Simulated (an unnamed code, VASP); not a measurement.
## GaP: VASP beside the unnamed code

```
CELL_PARAMETERS angstrom
3.88110 0.00000 0.00000
-1.94055 3.36113 0.00000
0.00000 0.00000 28.00000
ATOMIC_POSITIONS crystal
Ga 0.33333 0.66667 0.50706
P 0.66667 0.33333 0.49294
```

The cell was built by a generator and needn't be a form met in nature.

Alike in both runs: functional PBE; dispersion D3(BJ); k mesh 9 × 9 × 1; occupations gaussian, width 0.02 eV; no spin polarisation.

The unnamed code relaxed the structure, and its values are those at the end. VASP's run is a single point on that final structure, the one shown.

|  | VASP | unnamed code |
| --- | --- | --- |
| version | VASP 6.6.1 | unnamed code |
| potentials or method | VASP PAW PBE potentials, release 64 (Ga_d, P) | scalar-relativistic, plane waves, PAW |
| plane-wave cutoff (eV) | 520 | 420 |
| valence electrons in the cell | 18 | 18 |

|  | VASP | unnamed code | unnamed code less VASP |
| --- | --- | --- | --- |
| gap on the k mesh at the Fermi level (eV) | 1.77 | 1.76 | -0.011 |
| least direct gap on the mesh (eV) | 2.19 | 2.19 | -0.004 |

A hybrid or GW would open this gap; PBE tends to underestimate it.
